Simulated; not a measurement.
The elements of this relaxed trial crystal are hidden behind letters.

```
lattice vectors (Å)
   6.1918   -3.6585    0.0000
   6.1918    3.6585    0.0000
   0.0000    0.0000    6.9421
fractional positions
X 0.3246 0.0293 0.2075
X 0.9707 0.6754 0.2075
X 0.0293 0.3246 0.7075
X 0.6754 0.9707 0.7075
Z 0.3335 0.6665 0.3774
Z 0.6665 0.3335 0.8774
Q 0.9423 0.3337 0.3273
Q 0.6663 0.0577 0.3273
Q 0.0577 0.6663 0.8273
Q 0.3337 0.9423 0.8273
```

The calculation used an electronic-structure code, DFT PBE, scalar-relativistic, plane waves, PAW. Settings of the last relaxation (10-atom cell): 420 eV, 6×6×6 k points, Gaussian smearing of 0.01 eV, no spin polarisation.

- Space group: Cmc2_1 (No. 36)
- Conventional cell: a = 12.384 Å, b = 7.317 Å, c = 6.942 Å
- Volume per atom: 31.45 Å³
- Density: 5.44 g/cm³
- Energy over the elements: −0.048 eV/atom
- Gap on the 6×6×6 mesh of the 10-atom cell: 0.19 eV

Energies are uncorrected and count from the elements' standard states at the same level.

**Question.** X is a p-block element of period 5, Z is a p-block element of period 5 and Q is a p-block element of period 4. Which elements are they?

**Answer.** X = Sn, Z = Te, Q = As, so the formula is Sn2TeAs2. Density times volume gives a mean mass of 5.44 × 31.45/1.6605 = 103.0 u per atom, and this set has 103.0 u. Around Sn lie 3 As at 2.69–2.71 Å and 1 Te at 2.84 Å; Te is surrounded by 2 Sn at 2.84 Å; As has 3 Sn at 2.69–2.71 Å. Other sets within the hints have nearly the same mass, so mass alone doesn't settle it; this one was computed.

These runs have no spin–orbit coupling, which can matter for Te. Kohn–Sham gaps at this level usually fall short of measured ones. The missing spin–orbit coupling can work the other way here. Symmetry constrained the relaxation, so the result can be a saddle point. Small gaps are read on the mesh alone, and bands can cross between its points.

Time and hardware: of two of the runs behind this (PBE cell relaxation; inputs of 10 atoms), the shorter needed 5.6 min of wall time and the longer 10 min, on one thread of Intel Xeon Platinum 8259CL (Skylake/Cascade Lake). Launch command: `dft run input.yaml --threads 1 --pin off --max-ram 2560MiB --backend cpu --events-out ev --progress --plain --runs-dir out`. The hosts were shared with other jobs. The program was a development build.
